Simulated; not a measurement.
input.yaml

```yaml
crystal:
  lattice:
    - [-3.0167528111, 3.0182836703, 1.6091992444]
    - [3.0182836703, -3.0167528111, 1.6091992444]
    - [3.0372038295, 3.0372038295, -1.6063954729]
  atoms:
    - { symbol: Sb, position: [0.9999819464, 1.80536e-05, 1.0] }
    - { symbol: Sb, position: [0.7500180536, 0.2499819464, 0.5] }
hamiltonian:
  xc: pbe
  pseudopotentials:
    kind: paw
    paw:
      Sb: "pseudopotentials/Sb.paw"
basis:
  ecutwfc: 420
  fft_grid_basis: typed
kpoints:
  mp_grid: { grid: [18, 18, 12], shift: [0, 0, 0] }
magnetization:
  spin_polarized: false
scf:
  occupations: { method: fermi_dirac, width: 0.1 }
output:
  stress: true
```

Output

```
Engine: dft, x86_64-unknown-linux-gnu
Pseudopotentials: kind: paw
Pseudopotential: Sb, paw, valence charge 15, recommended cutoff 420 eV (normal) 
Functional definition: PBE
  parameter kappa = 0.804
  parameter beta = 0.06672455060314922
  exchange = pbe_x(kappa = kappa, mu = beta*pi^2/3)
  correlation = pbe_c(beta = beta)
Crystal: 2 atoms, lattice volume = 59.007 Å³
Basis set: ecut = 420 eV, 1157 PW (Γ)
Bands: 19, of which v1, the nominal top of the filled ones, is band 15 counted from 1 (14 counted from 0)
Symmetry: 4 space group operations
Space group: C2/c (ITA 15), of the structure as read, at distance tolerance 3.9e-5 Å
k-points: 1037 of 3888
Non-local potential: Sb, projectors of the file, l = 0: 2, l = 1: 2, l = 2: 2, l = 3: 2
PAW form: soft (Blöchl's): semilocal exchange-correlation on the pseudo side does not see the compensation charge
PAW one-centre angular grid: Sb, 590 points (default); XC on 64 Gauss nodes
Initial density: superposition of atomic densities (neutral atoms: chi_scale 0, normalization atom), corrected by the library's trained network
Initial wavefunctions: pseudopotential atomic-orbital guess
Functional: x = pbe(κ = 0.804, μ = 0.2195149727645171), c = pbe(β = 0.06672455060314922)
SCF iter   1: F=—  HF=-12968.754976 eV  |F-HF|=—  |Δ(HF+E_count)|=         —  Δρ=1.06e-3  dr2=5.25e-4  ethr=1.77e-3  ⟨swp⟩=5.8  Hψ=98086  notcnv=0
SCF iter   2: F=—  HF=-12968.753489 eV  |F-HF|=—  |Δ(HF+E_count)|=   1.49e-3  Δρ=7.04e-4  dr2=2.20e-4  ethr=1.75e-6  ⟨swp⟩=2.4  Hψ=43880  notcnv=0
SCF iter   3: F=—  HF=-12968.753563 eV  |F-HF|=—  |Δ(HF+E_count)|=   7.40e-5  Δρ=2.32e-4  dr2=2.80e-5  ethr=7.33e-7  ⟨swp⟩=3.0  Hψ=36036  notcnv=0
SCF iter   4: F=—  HF=-12968.753556 eV  |F-HF|=—  |Δ(HF+E_count)|=   7.14e-6  Δρ=1.23e-4  dr2=5.61e-6  ethr=9.33e-8  ⟨swp⟩=2.1  Hψ=25707  notcnv=0
SCF iter   5: F=—  HF=-12968.753553 eV  |F-HF|=—  |Δ(HF+E_count)|=   2.82e-6  Δρ=2.10e-5  dr2=2.46e-7  ethr=1.87e-8  ⟨swp⟩=2.0  Hψ=35289  notcnv=0
SCF iter   6: F=-12968.753553 eV  HF=-12968.753553 eV  |F-HF|=2.11e-9  |Δ(HF+E_count)|=   9.34e-9  Δρ=3.10e-6  dr2=5.66e-9  ethr=3.33e-10  ⟨swp⟩=4.8  Hψ=71825  notcnv=0
SCF 1 converged in 6 iterations: F = -12968.753553 eV  dr2 = 5.66e-9
SCF converged after 6 iterations
Free energy (F): -12968.753553 eV
Harris-Foulkes:  -12968.753553 eV  (|F-HF|=2.11e-9)
Internal energy: -12968.718264 eV  (E = F + TS)
E sigma→0 (E₀):  -12968.735908 eV
Entropy (-TS):   -0.035289 eV (-17.645 meV/atom)
Fermi energy:    10.227410 eV
--- Per-component energies (eV) ---
  E_band       = -328.345026
  E_kinetic    = 412.606797
  E_local      = -3078.460999  (includes V_loc(G=0)·N_el)
  E_nonlocal   = 723.296481
  E_hartree    = 1396.397450
  E_xc         = -276.581232
  E_vxc        = -192.040935  (∫ρ·V_xc dr)
  E_paw        = -9149.389942  (= ΣΔE_a)
  E_vpaw       = -986.539233  (= ΣTr[D̂ρ^β])
  E_aug_tail   = -0.000003  (compensation charges beyond the density's cutoff)
  E_ewald      = -2996.586816
  E_smearing   = -0.035289  (= −TS)
  E_closure    = -0.000000  (closes the sum)
  Σ components = -12968.753553   (vs F -12968.753553, Δ=0.00e0)
--- Stress (GPa, compression-positive) ---
        0.179728      -0.038107       0.006520
       -0.038107       0.179728       0.006520
        0.006520       0.006520      -0.236503
  P = ⅓ Tr σ = 0.0410 GPa (0.410 kbar)
```

The PBE equation of state behind this (2 atoms in its input) took 87 s on one thread (processor not recorded). The program was a development build.
